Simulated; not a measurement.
**Sn2S3 — field gradients at the nuclei**

The cell is a COD entry whose atoms were relaxed with PBE, the cell held.

Space group Pnma (No. 62); a = 8.8640, b = 3.7470, c = 14.0200 Å.

| site | Wyckoff | site symmetry | x | y | z |
| --- | --- | --- | --- | --- | --- |
| Sn1 | 4c | .m. | 0.1663 | 0.2500 | 0.9478 |
| Sn5 | 4c | .m. | 0.4902 | 0.7500 | 0.8303 |
| S9 | 4c | .m. | 0.2891 | 0.2500 | 0.7857 |
| S13 | 4c | .m. | 0.9806 | 0.7500 | 0.8919 |
| S17 | 4c | .m. | 0.3426 | 0.7500 | 0.0059 |

One atom of each set is listed.

Method: Kohn–Sham DFT, r2SCAN, plane waves and PAW (field gradients read without the response of the frozen cores, which leaves them typically 4 to 6 % off), scalar-relativistic, 500 eV cutoff, Γ-centred 4×9×3 k-points, Fermi–Dirac smearing 0.05 eV.

V_zz is the principal component of the electric field gradient with the largest magnitude, η = (V_xx − V_yy)/V_zz and C_Q = eQV_zz/h. ν_Q = 3|C_Q|/[2I(2I − 1)].

33S: I = 3/2, Q = -69.40 mb. Quadrupole moments are those of Pyykkö's year-2017 table.

```csv
site,atoms,first shell,C_Q (MHz),η,ν_Q (MHz)
S9,4,3 Sn at 2.52–2.66 Å,-8.64,0.08,4.32
S13,4,4 Sn at 2.60–3.12 Å,6.47,0.25,3.23
S17,4,3 Sn at 2.57–2.79 Å; also 2 Sn at 3.31 Å,9.12,0.95,4.56
```

Sn has no stable isotope with a ground-state quadrupole moment in the table, so these sites are left out.

The largest force is 0.3 eV/Å, so the atoms aren't at the calculated equilibrium and relaxing them would move these values. Without spin–orbit coupling (the program notes it for Sn) the gradients can shift by some per cent, and by up to a factor of two, as the program warns. Where η is near 1 the sign of V_zz means little.

Cost: the run behind this (20 atoms in its input) took 3.1 min on one thread of Intel Xeon Platinum 8488C (Sapphire Rapids), with a peak memory of 2.3 GiB. The command was `dft run input.yaml --threads 1 --pin off --max-ram 3072MiB --backend cpu --events-out ev --progress --plain --runs-dir out`. The host was shared, and the program was a development build.
